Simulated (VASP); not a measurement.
# GaSb (strained wurtzite): one PBE single-point calculation in two programs

```cif
data_structure
_symmetry_space_group_name_H-M 'P 1'
_symmetry_Int_Tables_number 1
_cell_length_a 4.3669
_cell_length_b 4.3669
_cell_length_c 7.1912
_cell_angle_alpha 90.000
_cell_angle_beta 90.000
_cell_angle_gamma 120.000
_cell_volume 118.76
loop_
_atom_site_label
_atom_site_type_symbol
_atom_site_fract_x
_atom_site_fract_y
_atom_site_fract_z
_atom_site_occupancy
Ga1 Ga 0.33333 0.66667 0.00040 1
Ga2 Ga 0.66667 0.33333 0.50040 1
Sb1 Sb 0.33333 0.66667 0.37460 1
Sb2 Sb 0.66667 0.33333 0.87460 1
```

Datasets and cutoffs are each program's own. VASP's cell holds 36 valence electrons and the unnamed code's 56. The unnamed code's stress includes a Pulay correction; VASP's doesn't.

Cutoffs: 520 eV in VASP, 420 eV in the unnamed code. k meshes: 12×12×4 and 12×12×4.

```csv
,VASP,unnamed code
gap between bands v and c,0.00 eV,0.00 eV
least direct gap,0.00 eV,0.00 eV
pressure,0.5 GPa,0.4 GPa
```

Band v is the last that the valence electrons fill when counted band by band, and c is the next. Levels in eV from the top of v, the unnamed code:

| point | v−1 | v | c | c+1 |
| --- | --- | --- | --- | --- |
| Γ | -0.13 | 0.00 | 0.00 | 0.07 |
| M | -2.22 | -1.18 | 0.84 | 1.56 |
| K | -2.80 | -2.58 | 1.85 | 3.77 |
| A | -0.71 | -0.71 | 0.71 | 0.71 |
| L | -1.96 | -1.96 | 0.73 | 0.73 |
| H | -1.66 | -1.66 | 1.36 | 1.36 |

VASP:

```tsv
point	v−1	v	c	c+1
Γ	-0.13	0.00	0.00	0.07
M	-2.23	-1.19	0.83	1.56
K	-2.81	-2.59	1.84	3.77
A	-0.71	-0.71	0.71	0.71
L	-1.97	-1.97	0.72	0.72
H	-1.66	-1.66	1.36	1.36
```

Time and hardware: the PBE single point behind this (4 atoms in its input) needed 1.8 min of wall time on one MPI rank of Intel Xeon Platinum 8488C. The command was `mpirun -np 1 vasp_std`. The host was shared with other jobs.
